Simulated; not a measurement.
## B started on a Sr site and Sr started on a Zr site, 3.58 Å apart on the ideal sites in cubic perovskite SrZrO3, 40 atoms, charge 0

All numbers come from an electronic-structure code (PAW, plane waves, no spin–orbit coupling) at the single k point (¼, ¼, ¼) without its symmetry partners. The atoms were relaxed with PBEsol in a fixed cell; other functionals are single points on those atoms unless said otherwise. The valence top and gap of the host come from its small cell on a dense mesh, with the band extrema sought between the mesh points, lined up by the mean potential, PBEsol gap 3.31 eV, r²SCAN gap 3.94 eV.

Cell: a = 8.260 Å, b = 8.260 Å, c = 8.260 Å, α = 90.00°, β = 90.00°, γ = 90.00°.

Nearest atoms after relaxation, from the placed atom (for vacancies from the middle of the vacant sites): O at 1.39 Å, O at 1.39 Å, O at 1.39 Å, Zr at 2.29 Å, O at 3.37 Å, O at 3.37 Å, Sr at 3.38 Å, O at 3.38 Å.

Chemical potentials μ are those of reference phases of the elements at zero temperature by the same functional (the usual solids, diamond for C, grey Sn, and the molecules H2, N2, O2, F2, Cl2, Br2 and S8).

```
functional  E(defect) − E(host) − Σ nμ + q·E_VBM (eV)  monopole (eV)  alignment (eV)  formation energy at E_F = VBM (eV)  moment (μB)                                wall time, shared host
    PBEsol                                       9.06           0.00            0.00                                9.06          1.0  4.1 min on 8 threads of Platinum 8259CL (relaxation)
```

(1) Estimate the formation energy and moment that r²SCAN gives on these atoms.

r²SCAN one-electron levels near the gap (the ten most localised at most), from the host's valence top:

```csv
level (eV),spin,filling,atoms sharing it,element of the atom with most weight
-0.27,down,1.00,12.6,spread
-0.15,up,1.00,9.9,O
-0.11,up,1.00,9.8,O
-0.10,up,1.00,9.7,O
-0.08,down,1.00,14.8,spread
0.09,down,1.00,15.7,spread
0.11,down,0.97,12.8,spread
0.18,down,0.03,14.3,spread
3.74,up,0.00,8.0,Zr
3.75,down,0.00,8.0,Zr
```

PBEsol tends to spread a hole over several anions where a hybrid would trap it on one, and single points on PBEsol atoms lack that distortion.

All elements are taken at their own reference at once; growth conditions shift these energies, within the limits that competing phases set.

The ideal cubic host may itself distort, and that gain is in these energies.

One k point and a cell of this size can leave errors of several tenths of an eV in such numbers.

Answers

(1) 10.42 eV at E_F = VBM, moment 1.0 μB.

Hardware used for the timed run behind this: 8 threads of Intel Xeon Platinum 8259CL. The machine was shared with other jobs. The program was a development build.
